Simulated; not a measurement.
An input:

```yaml
crystal:
  lattice:
    - [3.2329364054, 0.0, 0.0]
    - [-1.6164682027, 2.7998050559, 0.0]
    - [0.0, 0.0, 10.3300094868]
  atoms:
    - { symbol: Sc, position: [1.0, 0.0, 0.0] }
    - { symbol: Sc, position: [1.0, 0.0, 0.5] }
    - { symbol: Sc, position: [0.3333333333, 0.6666666667, 0.25] }
    - { symbol: Sc, position: [0.6666666667, 0.3333333333, 0.75] }
hamiltonian:
  xc: lda
  pseudopotentials:
    kind: paw
    paw:
      Sc: "pseudopotentials/Sc.paw"
basis:
  ecutwfc: 420
  fft_grid_basis: typed
kpoints:
  mp_grid: { grid: [13, 13, 4], shift: [0, 0, 0] }
magnetization:
  spin_polarized: false
scf:
  occupations: { method: fermi_dirac, width: 0.1 }
  lower_state_search: "off"
output:
  stress: true
```

and its output:

```
Warning: the record states the generating functional pbe (its physics header spells it `PBE`), which answers neither for hamiltonian.xc's functional nor for the lda family's — results may be inconsistent (PPs are generated against a specific XC)
Engine: dft, aarch64-unknown-linux-gnu
Pseudopotentials: kind: paw
Pseudopotential: Sc, paw, valence charge 11, recommended cutoff 420 eV (normal) 
Functional definition: SPW92
  exchange = slater_x
  correlation = pw_c
Crystal: 4 atoms, lattice volume = 93.503 Å³
Basis set: ecut = 420 eV, 1883 PW (Γ)
Bands: 27, of which v1, the nominal top of the filled ones, is band 22 counted from 1 (21 counted from 0)
Symmetry: 24 space group operations
Space group: P63/mmc (ITA 194), of the structure as read, at distance tolerance 4.5e-5 Å
k-points: 63 of 676
Non-local potential: Sc, projectors of the file, l = 0: 3, l = 1: 2, l = 2: 3, l = 3: 1
PAW form: soft (Blöchl's): semilocal exchange-correlation on the pseudo side does not see the compensation charge
PAW frozen core: Sc, regenerated for the run's functional, and the local potential with it (the file was generated under x = pbe(κ = 0.804, μ = 0.2195149727645171), c = pbe(β = 0.06672455060314922))
PAW one-centre angular grid: Sc, 590 points (default); XC on 64 Gauss nodes
Initial density: superposition of atomic densities (neutral atoms: chi_scale 0, normalization atom), corrected by the library's trained network
Initial wavefunctions: pseudopotential atomic-orbital guess
Functional: x = slater, c = lda
SCF iter   1: F=—  HF=-8356.073855 eV  |F-HF|=—  |Δ(HF+E_count)|=         —  Δρ=4.67e-3  dr2=1.71e-2  ethr=1.77e-3  ⟨swp⟩=3.9  Hψ=13788  notcnv=0
automatic band count: the SCF goes on with 32 bands, as 27 were too few: the levels above may hold too much charge
SCF iter   2: F=—  HF=-8356.073127 eV  |F-HF|=—  |Δ(HF+E_count)|=   7.28e-4  Δρ=2.57e-3  dr2=4.29e-3  ethr=3.88e-5  ⟨swp⟩=1.0  Hψ=2521  notcnv=0
SCF iter   3: F=—  HF=-8356.073583 eV  |F-HF|=—  |Δ(HF+E_count)|=   4.56e-4  Δρ=4.69e-4  dr2=1.83e-4  ethr=9.76e-6  ⟨swp⟩=1.3  Hψ=2062  notcnv=0
SCF iter   4: F=—  HF=-8356.073585 eV  |F-HF|=—  |Δ(HF+E_count)|=   1.40e-6  Δρ=5.22e-5  dr2=2.58e-6  ethr=4.17e-7  ⟨swp⟩=1.9  Hψ=2269  notcnv=0
SCF iter   5: F=—  HF=-8356.073584 eV  |F-HF|=—  |Δ(HF+E_count)|=   5.97e-7  Δρ=9.53e-6  dr2=6.13e-8  ethr=5.85e-9  ⟨swp⟩=2.6  Hψ=3145  notcnv=0
SCF iter   6: F=-8356.073584 eV  HF=-8356.073584 eV  |F-HF|=6.11e-10  |Δ(HF+E_count)|=   5.76e-9  Δρ=2.25e-6  dr2=4.84e-9  ethr=1.39e-10  ⟨swp⟩=1.0  Hψ=5918  notcnv=0
SCF 1 converged in 6 iterations: F = -8356.073584 eV  dr2 = 4.84e-9
SCF converged after 6 iterations
Free energy (F): -8356.073584 eV
Harris-Foulkes:  -8356.073584 eV  (|F-HF|=6.11e-10)
Internal energy: -8355.839905 eV  (E = F + TS)
E sigma→0 (E₀):  -8355.956744 eV
Entropy (-TS):   -0.233679 eV (-58.420 meV/atom)
Fermi energy:    9.629590 eV
--- Per-component energies (eV) ---
  E_band       = -645.337831
  E_kinetic    = 1043.399920
  E_local      = -3299.959749  (includes V_loc(G=0)·N_el)
  E_nonlocal   = 349.157698
  E_hartree    = 1122.373710
  E_xc         = -411.760226
  E_vxc        = -513.265781  (∫ρ·V_xc dr)
  E_paw        = -3640.514488  (= ΣΔE_a)
  E_vpaw       = -469.416737  (= ΣTr[D̂ρ^β])
  E_aug_tail   = 0.000035  (compensation charges beyond the density's cutoff)
  E_ewald      = -3519.756495
  E_core_change = 1.219691  (= ΣΔE_core)
  E_smearing   = -0.233679  (= −TS)
  E_closure    = -0.000000  (closes the sum)
  Σ components = -8356.073584   (vs F -8356.073584, Δ=0.00e0)
--- Stress (GPa, compression-positive) ---
       -2.137927       0.000000       0.000000
        0.000000      -2.137927       0.000000
        0.000000       0.000000      -2.179450
  P = ⅓ Tr σ = -2.1518 GPa (-21.518 kbar)
```

Timing: the run behind this (4 atoms in its input) took 7.3 s on 2 threads of Arm Neoverse N1. The host was shared with other jobs. The program was a development build.
